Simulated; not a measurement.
Level of theory: DFT PBE, scalar-relativistic, plane waves, PAW. Settings: cutoff 420 eV, Γ-centred meshes spaced at most about 0.3 Å⁻¹, and about 0.25 Å⁻¹ or finer for metals (2π included), Gaussian smearing. No spin polarisation.

Each guess is relaxed in cell and atoms at zero pressure, on a coarse mesh first where it starts far from rest and then on a converged one. The steps can't lower the symmetry of the start, but it can rise. Energies are static (0 K, no zero-point motion).

Two unrelaxed guesses for LiBBr4:

Guess 1.

```xyz
6
Lattice="4.9167 0.0000 0.0000 -2.4584 4.2580 0.0000 0.0000 0.0000 9.0666" Properties=species:S:1:pos:R:3 pbc="T T T"
Li    2.4584    1.4193    4.5333
B     0.0000    0.0000    0.0000
Br    2.4584    1.4193    2.6625
Br    2.4584    1.4193    6.4041
Br    2.4584    1.4193    0.0000
Br    0.0000    2.8387    4.5333
```

Guess 2.

```xyz
6
Lattice="5.2470 0.0000 0.0000 0.0000 5.2470 0.0000 0.0000 0.0000 7.7495" Properties=species:S:1:pos:R:3 pbc="T T T"
Li    0.0000    0.0000    0.0000
B     2.6235    2.6235    3.8747
Br    0.0000    0.0000    5.0995
Br    2.6235    0.0000    0.0000
Br    0.0000    2.6235    0.0000
Br    0.0000    0.0000    2.6500
```

Task: Which guess leads to the lower structure, and by how much?

Result: Guess 1 ends lower, by 0.34 eV/atom. Guess 1: P-6m2 at 31.6 Å³/atom → P-6m2 at 35.5 Å³/atom; Guess 2: P4/mmm at 35.6 Å³/atom → P4/mmm at 33.5 Å³/atom. Counting B or Br atoms around Li (for each partner element, those within 1.25 times its shortest distance or 1.15 times the sum of covalent radii, where it is the nearest in units of that sum or under 1.3), the end of guess 1 has Li 3 and the end of guess 2 has Li 4. The end of guess 1 holds Br–Br units of three or more atoms (shortest 2.53 Å); in the end of guess 2 the shortest Br–Br distance is 2.77 Å, near bonding range too. End of guess 1. Conventional cell: a = 4.372 Å, c = 12.871 Å. Around Li lie 3 Br at 2.52 Å; around B lie 3 Br at 2.52 Å; around Br on a site of symmetry 3m lies 1 Br at 2.53 Å; 2 more sites not described. End of guess 2. Conventional cell: a = 4.672 Å, c = 9.204 Å. Li is surrounded by 4 Br at 2.34 Å; B is surrounded by 8 Br at 3.58 Å (long against the sum of covalent radii); around Br on a site of symmetry 4mm lie 1 Br at 2.77 Å, 1 Li at 3.22 Å and 4 B at 3.58 Å; 1 more site not described.

Ends held by symmetry can be saddle points. Even the lowest of the cells shown lies +0.23 eV/atom against the elements. Weakly bound directions are ill-defined at this level, which has no dispersion term (P-6m2, P4/mmm), and this can change margins and order among such cells. B stands nearly free of neighbours here, and without spin polarisation the energy of such atoms comes out too high. Some types were kept out of the candidates beforehand, so the set may lack a known form.
